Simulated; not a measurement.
The calculation used DFT PBE, scalar-relativistic, plane waves, PAW. Settings: cutoff 420 eV, Γ-centred meshes spaced at most about 0.3 Å⁻¹, and about 0.25 Å⁻¹ or finer for metals (2π included), Gaussian smearing. No spin polarisation.

All energies are static (0 K, no zero-point motion).

Two relaxed structures of IrRh2:

A.

```
Ir Rh
1.0
     2.73343    0.00000    0.00000
    -1.36671    2.36722    0.00000
     0.00000    0.00000   13.21990
Ir Rh
2 4
Direct
  0.33333 0.66667 0.41640
  0.66667 0.33333 0.58360
  0.33333 0.66667 0.75073
  0.33333 0.66667 0.08261
  0.66667 0.33333 0.91739
  0.66667 0.33333 0.24927
```

B.

```
Ir Rh
1.0
     2.73143    0.00000    0.00000
    -1.36572    2.36549    0.00000
     0.00000    0.00000   13.22571
Ir Rh
2 4
Direct
  0.66667 0.33333 0.33270
  0.66667 0.33333 0.66729
  0.66667 0.33333 0.00000
  0.33333 0.66667 0.83318
  0.33333 0.66667 0.16682
  0.33333 0.66667 0.50000
```

Problem. Which arrangement of the elements on these sites is preferred, and by what margin?

Solution. B is lower, by 10 meV/atom. The two share one framework of sites and differ in which element sits where. A has Ir and Rh ordered on hcp sites, space group P-3m1 (No. 164), 14.3 Å³/atom and no gap on its mesh; B has Ir and Rh ordered on hcp sites, space group P-6m2 (No. 187), 14.2 Å³/atom and no gap. Counting all near atoms (those within 1.25 times the shortest distance at each site), A and B both have Ir 12, Rh 12. Even the lower one lies +0.03 eV/atom against the reference forms of the elements (uncorrected), so neither is stable at this level. In A, around Ir lie 3 Rh at 2.72 Å and 9 Ir at 2.72–2.73 Å; around Rh on its first site lie 9 Rh at 2.71–2.73 Å and 3 Ir at 2.72 Å; Rh on its second site is surrounded by 12 Rh at 2.69–2.73 Å. In B, Ir is surrounded by 6 Rh at 2.70–2.72 Å and 6 Ir at 2.73 Å; around Rh on a site of symmetry -6m2 lie 12 Rh at 2.71–2.73 Å; Rh on a site of symmetry 3m is surrounded by 3 Ir at 2.70 Å and 9 Rh at 2.71–2.73 Å; 1 more site not described. Both come from invented guesses. The lowest form computed isn't among them: it has Ir and Rh ordered on fcc sites, space group P-3m1 (No. 164), 14.2 Å³/atom and lies 46 meV/atom below the best shown.

For metals, differences of a few meV/atom aren't resolved. Spin–orbit coupling, which can matter for Ir, is left out. Cells relaxed within their symmetry can be saddle points.
